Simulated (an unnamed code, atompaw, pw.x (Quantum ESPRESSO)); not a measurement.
**Equation-of-state test of one PAW (atompaw) potential (Nb)**

niobium (Nb), PAW, made with atompaw 4.2.0.5 (LDA (PW92), scalar-relativistic). Core [Ar] 3d10, reference 4s2 4p6 4d4.5 5s0.5 5p0. Waves: 4s (bound): rc 1.90 bohr; 5s (bound): rc 2.50 bohr; 4p (bound): rc 1.65 bohr; 5p (bound, empty): rc 2.50 bohr; 4d (bound): rc 2.50 bohr; 4d channel at 0.1 Ry: rc 2.50 bohr. Local part: troulliermartins scheme with l = 3 at 1 Ry, radius 2.05 bohr. Core correction: smooth core density matched at 1.45 bohr. Augmentation charge: sinc compensation charge, radius 2.25 bohr; PAW radius 2.50 bohr; waves and projectors: custom polynom2 7 10 vanderbiltortho.

Crystal test: diamond Nb in pw.x 7.5, no spin, 8³ k-points, Fermi–Dirac smearing 0.01 Ry, cutoffs 100/900 Ry. The reference is all-electron LAPW (unnamed code) with the same functional, mesh and smearing; V0 and B0 come from Birch–Murnaghan fits to the pressures at five volumes. Errors are pseudo minus all-electron; Δ is the rms difference of the E(V) curves that follow from these fits, minima aligned, over ±6 % about the mean V0. Mesh and smearing are coarse, so the numbers serve the comparison and aren't converged zero-temperature values; the lattice is a test structure that the element need not adopt.

```csv
V (Å³/atom),P all-electron (GPa),P pseudo (GPa)
22.685,4.60,3.42
23.282,2.23,1.15
23.879,0.14,-0.83
24.476,-1.72,-2.56
25.073,-3.37,-4.15
```

All-electron: a0 = 5.763 Å (V0 = 23.92 Å³/atom), B0 = 78.4 GPa.

Pseudopotential: mean pressure error (GPa): -0.97; a0 (Å): 5.739; a0 error (%): -0.42; B0 error (%): -0.6; Δ (meV/atom): 5.1. The largest radius (2.50 bohr) exceeds half the bond length (2.36 bohr), so the spheres overlap, which is one possible source of error among others.

At the middle volume, how do free energy and pressure move when the wave cutoff is lowered (ecutrho held at 900 Ry)?

| cutoff (Ry) | shift of F (meV/atom) | shift of P (GPa) |
| --- | --- | --- |
| 45 | +32.3 | -0.61 |
| 60 | +11.8 | -0.11 |
| 80 | +3.3 | -0.05 |

Input at the middle volume:

```
&control
  calculation='scf', prefix='x', pseudo_dir='./', outdir='./tmp', tstress=.true., disk_io='none'
/
&system
  ibrav=0, nat=2, ntyp=1, ecutwfc=100, ecutrho=900, nbnd=22,
  occupations='smearing', smearing='fd', degauss=0.01
/
&electrons
  conv_thr=1e-09, mixing_beta=0.4, electron_maxstep=70
/
ATOMIC_SPECIES
Nb 1.0 Nb.UPF
CELL_PARAMETERS angstrom
  0.00000000 2.87964341 2.87964341
  2.87964341 0.00000000 2.87964341
  2.87964341 2.87964341 0.00000000
ATOMIC_POSITIONS crystal
Nb 0.0000 0.0000 0.0000
Nb 0.2500 0.2500 0.2500
K_POINTS automatic
8 8 8 0 0 0
```

```bash
pw.x < Nb.scf.in > Nb.scf.out
```

Lines of the output:

```
Message from routine setup:
     using ibrav=0 with symmetry is DISCOURAGED, use correct ibrav instead
     lattice parameter (alat)  =       7.6958  a.u.
     unit-cell volume          =     322.2870 (a.u.)^3
     number of electrons       =        26.00
     number of Kohn-Sham states=           22
     kinetic-energy cutoff     =     100.0000  Ry
     charge density cutoff     =     900.0000  Ry
     scf convergence threshold =      1.0E-09
     Exchange-correlation= SLA PW NOGX NOGC
     number of k points=    29  Fermi-Dirac smearing, width (Ry)=  0.0100
     iteration #  1     ecut=   100.00 Ry     beta= 0.40
     total energy              =    -651.79995151 Ry
     estimated scf accuracy    <       0.12080695 Ry
     iteration #  2     ecut=   100.00 Ry     beta= 0.40
     total energy              =    -651.81163598 Ry
     estimated scf accuracy    <       0.01042128 Ry
     iteration #  3     ecut=   100.00 Ry     beta= 0.40
     total energy              =    -651.81323779 Ry
     estimated scf accuracy    <       0.00169011 Ry
     iteration #  4     ecut=   100.00 Ry     beta= 0.40
     total energy              =    -651.81354773 Ry
     estimated scf accuracy    <       0.00056065 Ry
     iteration #  5     ecut=   100.00 Ry     beta= 0.40
     total energy              =    -651.81366876 Ry
     estimated scf accuracy    <       0.00000172 Ry
     iteration #  6     ecut=   100.00 Ry     beta= 0.40
     total energy              =    -651.81367909 Ry
     estimated scf accuracy    <       0.00001811 Ry
     iteration #  7     ecut=   100.00 Ry     beta= 0.40
     total energy              =    -651.81368114 Ry
     estimated scf accuracy    <       0.00000063 Ry
     iteration #  8     ecut=   100.00 Ry     beta= 0.40
     total energy              =    -651.81368128 Ry
     estimated scf accuracy    <          1.6E-09 Ry
     iteration #  9     ecut=   100.00 Ry     beta= 0.40
     total energy              =    -651.81368130 Ry
     estimated scf accuracy    <       0.00000001 Ry
     iteration # 10     ecut=   100.00 Ry     beta= 0.40
     total energy              =    -651.81368129 Ry
     estimated scf accuracy    <       0.00000002 Ry
     iteration # 11     ecut=   100.00 Ry     beta= 0.40
     the Fermi energy is    11.8074 ev
!    total energy              =    -651.81368130 Ry
     estimated scf accuracy    <          1.3E-10 Ry
     smearing contrib. (-TS)   =      -0.01414988 Ry
     convergence has been achieved in  11 iterations
          total   stress  (Ry/bohr**3)                   (kbar)     P=       -8.32
     Message from routine punch:
     Nothing written, as per user request (disk_io='none')
```

The run at the middle volume (29 k-points, 11 iterations) took about 2.1 min on one core of a shared host (Intel(R) Xeon(R) Platinum 8488C, 192 threads, 744 GiB, load 101).
